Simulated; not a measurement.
YS, a strained cell with displaced atoms

```
CELL_PARAMETERS angstrom
-2.86042 5.53709 2.80757
2.72349 -0.03653 2.74371
2.69104 2.68589 -0.00408
ATOMIC_POSITIONS crystal
Y 0.17280 0.80569 0.51219
Y 0.75297 0.27942 0.40562
S 0.02331 0.08338 0.92770
S 0.51237 0.46362 0.94695
```

Method: PBE, no spin polarisation; PAW, plane waves to 420 eV, 3×5×6 (shifted by 0, 0, 0.5 steps) mesh, fermi-dirac occupations (width 0.1 eV), atoms fixed.

Task: Metal or insulator?

Result: It is a metal, with about 0.39 states/eV a cell as the mean within 0.25 eV of the Fermi level, mostly Y d (85 %).

Task: Is it stable against the elements?

Result: -1.58 eV an atom against the elements' usual phases (free molecules for gases, crystals otherwise, with no correction for O₂ or N₂), so it is bound against them; other compounds may still compete. Relaxing would lower it.

Task: How is the charge shared?

Result: Bader charges in e: Y +1.55 to +1.61, S -1.71 to -1.45. In the mean Y gives up most and S takes most.

Task: Is the cell too large or too small?

Result: The pressure is 13.6 GPa (compression positive), so with the atoms held at these fractions the cell would first expand; the forces are large, so a full relaxation may end otherwise. The principal stresses 5.2, 11.6, 23.9 GPa differ, so its shape would change too.

Task: Where is the largest force?

Result: The largest is on Y1: 4.85 eV/Å, components (-3.94, 2.10, 1.90). It makes 134° with the line to a nearest neighbour, S3 at 2.34 Å.

Task: Describe some of the short contacts.

Result: Y–S at 2.34 Å: least valence density 0.58 e/Å³ and ELF 0.29 there. Both are smooth PAW fields, read partly inside the augmentation spheres.

Origin: a strained cell with displaced atoms, so it need not be a known compound. Caveats: the k mesh is coarse if the cell is a metal; atoms or cell far from equilibrium.

Run time: the run behind this (4 atoms in its input) took 22 s on 2 threads (processor not recorded). The program was a development build.
